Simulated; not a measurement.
System: GdGaN$_{2}$, 4 atoms in the cell.

```
Gd Ga N
1.0
     1.77689   -0.89034    5.06586
     0.06510    2.00587    5.08703
    -1.65859   -0.89720    5.02598
Gd Ga N
1 1 2
Direct
  0.85744 0.10195 0.44957
  0.34149 0.59684 0.00214
  0.04323 0.35962 0.70024
  0.63270 0.91047 0.20591
```

Level of theory: PBE+U, plane waves, PAW datasets (generated soft set 1).

Cutoff 420 eV; k-mesh 3×3×3 Γ-centred; Fermi–Dirac smearing of 0.15 eV; starting moments Gd1 7 μB; no spin–orbit coupling; U(eff) = 6 eV on Gd f (Dudarev, default projectors).

As given, the pressure is 3.03 GPa.

```tsv
atom	Fx (eV/Å)	Fy (eV/Å)	Fz (eV/Å)	moment (μB)
Gd1	-0.226	-0.064	1.397	6.92
Ga2	0.214	0.575	-1.929	0.00
N3	0.440	-0.515	3.537	-0.06
N4	-0.428	0.004	-3.005	-0.07
```
Site moments are counted near each atom and needn't add up to the net moment.

Question: The cell is scaled to 98 % of its volume at fixed fractional coordinates. What happens?

Answer: The pressure rises by 3.55 GPa to 6.58 GPa, a clamped-ion bulk modulus of about 176 GPa at this volume, and the free energy changes by +7.5 meV/atom.

```json
{"atom": "Gd1", "Fx (eV/Å)": "-0.243", "Fy (eV/Å)": "-0.055", "Fz (eV/Å)": "1.471", "moment (μB)": "6.92"}
{"atom": "Ga2", "Fx (eV/Å)": "0.253", "Fy (eV/Å)": "0.644", "Fz (eV/Å)": "-1.982", "moment (μB)": "0.00"}
{"atom": "N3", "Fx (eV/Å)": "0.466", "Fy (eV/Å)": "-0.558", "Fz (eV/Å)": "3.600", "moment (μB)": "-0.06"}
{"atom": "N4", "Fx (eV/Å)": "-0.475", "Fy (eV/Å)": "-0.031", "Fz (eV/Å)": "-3.088", "moment (μB)": "-0.06"}
```
Site moments are counted near each atom and needn't add up to the net moment.

The stress includes the program's correction for the finite plane-wave basis.

The k-mesh is coarse, so these values belong to this mesh and can lie far from the converged ones. The cell is a model and need not be the structure known for this compound. With an open f shell the self-consistent state may not be the lowest one.
